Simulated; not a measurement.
Mg2Si, a known structure type with other elements, at an estimated volume

```yaml
crystal:
  lattice:
    - [0.00000, 3.15697, 3.15697]
    - [3.15697, 0.00000, 3.15697]
    - [3.15697, 3.15697, 0.00000]
  atoms:
    - { symbol: Si, position: [0.00000, 0.00000, 0.00000] }
    - { symbol: Mg, position: [0.25000, 0.25000, 0.25000] }
    - { symbol: Mg, position: [0.75000, 0.75000, 0.75000] }
```

The numbers come from plane-wave PAW DFT: LDA, no spin polarisation, 420 eV, 9×9×9 Γ-centred k points, fermi-dirac occupations (width 0.1 eV). Nothing was relaxed.

**Question.** What does the stress say?

**Answer.** The pressure is -1.4 GPa (compression positive), so with the atoms held at these fractions the cell would first shrink.

**Question.** Is it stable against the elements?

**Answer.** -0.17 eV an atom against the elements' usual phases (free molecules for gases, crystals otherwise, with no correction for O₂ or N₂), so it is bound against them; other compounds may still compete. Relaxing would lower it.

**Question.** Metal or insulator?

**Answer.** Counting bands on this mesh leaves a gap of 0.23 eV, but it is narrow, so a finer mesh and a narrower smearing would have to settle it.

**Question.** How is the charge shared?

**Answer.** Bader charges in e: Mg +1.42, Si -2.84. In the mean Mg gives up most and Si takes most.

**Question.** What do density and ELF say about some of the short contacts?

**Answer.** Si–Mg at 2.73 Å: least valence density 0.17 e/Å³ and ELF 0.14 there. Mg–Mg at 3.16 Å: least valence density 0.10 e/Å³ and ELF 0.36 there. Both are smooth PAW fields, read partly inside the augmentation spheres.

Origin: a known structure type with other elements, at an estimated volume, so it need not be a known compound. Caveats: the gap is not wide against the smearing.

The run behind this (3 atoms in its input) needed 14 s (wall time) on one thread (processor not recorded). The program was a development build.
